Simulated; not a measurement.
A relaxed cell of MgRuC6N6 is given with its symmetry left out. The cell was found from a structure generator's guess, not taken from experiment.

Theory: DFT PBE, scalar-relativistic, plane waves, PAW. Cutoff 420 eV, Γ-centred mesh, Gaussian smearing, collinear spin.

```xyz
14
Lattice="0.0000 5.3678 5.3678 5.3678 0.0000 5.3678 5.3678 5.3678 0.0000" Properties=species:S:1:pos:R:3 pbc="T T T"
Mg    5.3678    5.3678    5.3678
Ru    0.0000    0.0000    0.0000
C     2.0342    5.3678    5.3678
C     5.3678    2.0342    5.3678
C     5.3678    5.3678    2.0342
C     8.7014    5.3678    5.3678
C     5.3678    8.7014    5.3678
C     5.3678    5.3678    8.7014
N     3.2031    5.3678    5.3678
N     5.3678    3.2031    5.3678
N     5.3678    5.3678    3.2031
N     7.5325    5.3678    5.3678
N     5.3678    7.5325    5.3678
N     5.3678    5.3678    7.5325
```

Energies over the elements count from the elements' standard structures at the same level (N₂ as a molecule), with no fitted energy shifts.

(1) What space group does it have?

(2) How far does it lie from the elements in energy?

(3) Is it a metal?

(4) Which magnetic moments does it keep?

(5) From what recipe could a structure generator have reached it?

## Answers

(1) Fm-3m (No. 225). Conventional cell: a = 10.736 Å. Around Mg lie 6 N at 2.16 Å; around Ru lie 6 C at 2.03 Å; around C lie 1 N at 1.17 Å and 1 Ru at 2.03 Å; N has 1 C at 1.17 Å and 1 Mg at 2.16 Å.

(2) +0.27 eV/atom. The separate elements lie lower, so it is unstable against them.

(3) Yes, bands cross the Fermi level on the 6×6×6 mesh.

(4) 0.14 μB per atom net, the space between the atoms included; by site: Ru 0.9 μB.

(5) One such recipe: cyanide-bridged rock-salt net of two metals, 0 guest cations a cell (Fm-3m, No. 225). Other recipes can lead to the same cell.

The last run used collinear spin, a 6×6×6 mesh for its 14-atom cell and Gaussian smearing of 0.10 eV. The reference form of C is held partly by dispersion forces, which this level lacks. The magnetic state reached may not be the lowest. A structure relaxed within its symmetry needn't be a true minimum.

Wall-clock times with 14 atoms in the input, where recorded: PBE single point, 20 s; PBE cell relaxation (2 runs), 94 to 95 s each. They ran on one thread of Intel Xeon Platinum 8488C (Sapphire Rapids). Launch command: `dft run input.yaml --threads 1 --pin off --max-ram 2560MiB --backend cpu --events-out ev --progress --plain --runs-dir out`. Each time covers all that its run computed. The hosts were shared, so the times are rough. The program was a development build.
